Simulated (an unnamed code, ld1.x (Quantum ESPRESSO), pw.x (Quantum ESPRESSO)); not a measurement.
# Equation-of-state test of one RRKJ potential (Sb (Z = 51))

antimony (Sb), norm-conserving RRKJ (Kleinman–Bylander form), made with ld1.x (Quantum ESPRESSO) 7.5 (PBEsol, scalar-relativistic). Core [Kr] 4d10, reference 5s2 5p3. Waves: 5p (bound): rc 1.85 bohr; 5s (bound): rc 1.55 bohr. Local part: the s channel. Core correction: none. rho0 = 0.005.

Crystal test: fcc Sb in pw.x 7.5, no spin, 12³ k-points, Fermi–Dirac smearing 0.01 Ry, cutoffs 110/440 Ry. The reference is all-electron LAPW (unnamed code) with the same functional, mesh and smearing; V0 and B0 come from Birch–Murnaghan fits to the pressures at five volumes. Errors are pseudo minus all-electron; Δ is the rms difference of the E(V) curves that follow from these fits, minima aligned, over ±6 % about the mean V0. Mesh and smearing are coarse, so the numbers serve the comparison and aren't converged zero-temperature values; the lattice is a test structure that the element need not adopt.

All-electron: a0 = 4.719 Å (V0 = 26.28 Å³/atom), B0 = 66.0 GPa.

How far does the potential miss the all-electron equation of state?

mean pressure error (GPa): -12.58. The pressure does not cross zero within the volumes sampled, so no fit is given. This is a poor potential for the solid.

```csv
V (Å³/atom),P all-electron (GPa),P pseudo (GPa)
25.018,3.60,-11.41
25.677,1.60,-12.07
26.335,-0.15,-12.61
26.993,-1.68,-13.05
27.652,-3.01,-13.41
```

At the middle volume, how do free energy and pressure move when the wave cutoff is lowered (ecutrho kept at four times it)?

```
cutoff (Ry)  shift of F (meV/atom)  shift of P (GPa)
         50                  +83.8             -1.51
         66                  +18.9             -0.14
         88                  +10.2             -0.26
```

Input at the middle volume:

```
&control
  calculation='scf', prefix='x', pseudo_dir='./', outdir='./tmp', tstress=.true., disk_io='low'
/
&system
  ibrav=0, nat=1, ntyp=1, ecutwfc=110, ecutrho=440, nbnd=9,
  occupations='smearing', smearing='fd', degauss=0.01
/
&electrons
  conv_thr=1e-09, mixing_beta=0.4, electron_maxstep=70
/
ATOMIC_SPECIES
Sb 1.0 Sb.UPF
CELL_PARAMETERS angstrom
  0.00000000 2.36139030 2.36139030
  2.36139030 0.00000000 2.36139030
  2.36139030 2.36139030 0.00000000
ATOMIC_POSITIONS crystal
Sb 0.0000 0.0000 0.0000
K_POINTS automatic
12 12 12 0 0 0
```

```bash
pw.x < Sb.scf.in > Sb.scf.out
```

Lines of the output:

```
Message from routine setup:
     using ibrav=0 with symmetry is DISCOURAGED, use correct ibrav instead
     lattice parameter (alat)  =       6.3108  a.u.
     unit-cell volume          =     177.7174 (a.u.)^3
     number of electrons       =         5.00
     number of Kohn-Sham states=            9
     kinetic-energy cutoff     =     110.0000  Ry
     charge density cutoff     =     440.0000  Ry
     scf convergence threshold =      1.0E-09
     Exchange-correlation= PBESOL
     number of k points=    72  Fermi-Dirac smearing, width (Ry)=  0.0100
     iteration #  1     ecut=   110.00 Ry     beta= 0.40
     total energy              =     -11.18562068 Ry
     estimated scf accuracy    <       0.00371806 Ry
     iteration #  2     ecut=   110.00 Ry     beta= 0.40
     total energy              =     -11.18528087 Ry
     estimated scf accuracy    <       0.00103809 Ry
     iteration #  3     ecut=   110.00 Ry     beta= 0.40
     total energy              =     -11.18534820 Ry
     estimated scf accuracy    <       0.00000310 Ry
     iteration #  4     ecut=   110.00 Ry     beta= 0.40
     total energy              =     -11.18534931 Ry
     estimated scf accuracy    <          8.6E-09 Ry
     iteration #  5     ecut=   110.00 Ry     beta= 0.40
     total energy              =     -11.18534932 Ry
     estimated scf accuracy    <          1.6E-09 Ry
     iteration #  6     ecut=   110.00 Ry     beta= 0.40
     the Fermi energy is     7.8117 ev
!    total energy              =     -11.18534932 Ry
     estimated scf accuracy    <          4.8E-12 Ry
     smearing contrib. (-TS)   =      -0.00337639 Ry
     The total energy is F=E-TS. E is the sum of the following terms:
     one-electron contribution =       4.29773250 Ry
     hartree contribution      =       0.13926745 Ry
     xc contribution           =      -2.77587932 Ry
     ewald contribution        =     -12.84309356 Ry
     convergence has been achieved in   6 iterations
          total   stress  (Ry/bohr**3)                   (kbar)     P=     -126.12
```

The run at the middle volume (72 k-points, 6 iterations) took about 23 s on one core of a shared host (Neoverse-V2, 96 threads, 742 GiB, load 58).
